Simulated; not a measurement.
# Ionic part of the dielectric constant of CdCl2, mode by mode

The calculation used DFT PBE, scalar-relativistic, plane waves, PAW. Settings: 420 eV plane-wave cutoff, Γ-centred 8×8×8 mesh, fixed occupations. No spin polarisation. Phonons by linear response, acoustic sum rule imposed.

Symmetry: Fm-3m, No. 225, cubic system. The conventional cell has a = 6.591 Å, b = 6.591 Å, c = 6.591 Å, α = 90.00°, β = 90.00°, γ = 90.00°. Around Cd (site symmetry m-3m) lie 8 Cl at 2.85 Å. Around Cl (site symmetry -43m) lie 4 Cd at 2.85 Å.

The cell is the ideal cubic fluorite prototype; whether it is the stable structure of this composition wasn't checked.

The primitive cell has V = 71.59 Å³ and ε∞,xx = 4.399. Each polar mode adds Δε = (4.92064×10⁷/V)·S/ν² along x, with S its oscillator strength in e²/amu, ν in cm⁻¹ and V in Å³.

Question: From these modes, find each Δε and ε0,xx.
| ν (cm⁻¹) | S_xx (e²/amu) |
| --- | --- |
| 72.5 | 0.1903 |

Answer:
```tsv
ν (cm⁻¹)	Δε
72.5	24.85
```

The sum is 24.848, so ε0,xx = 29.25; the run's tensor has 29.25.

Question: Where do the longitudinal modes lie for a wave vector along x?

Answer: At 187 cm⁻¹. The Lyddane–Sachs–Teller product Π(ν_LO/ν_TO)² = 6.65 matches ε0/ε∞ = 6.65.

Cost: 1 run of about 8.7 core-minutes, on Arm Neoverse V1 (shared hosts).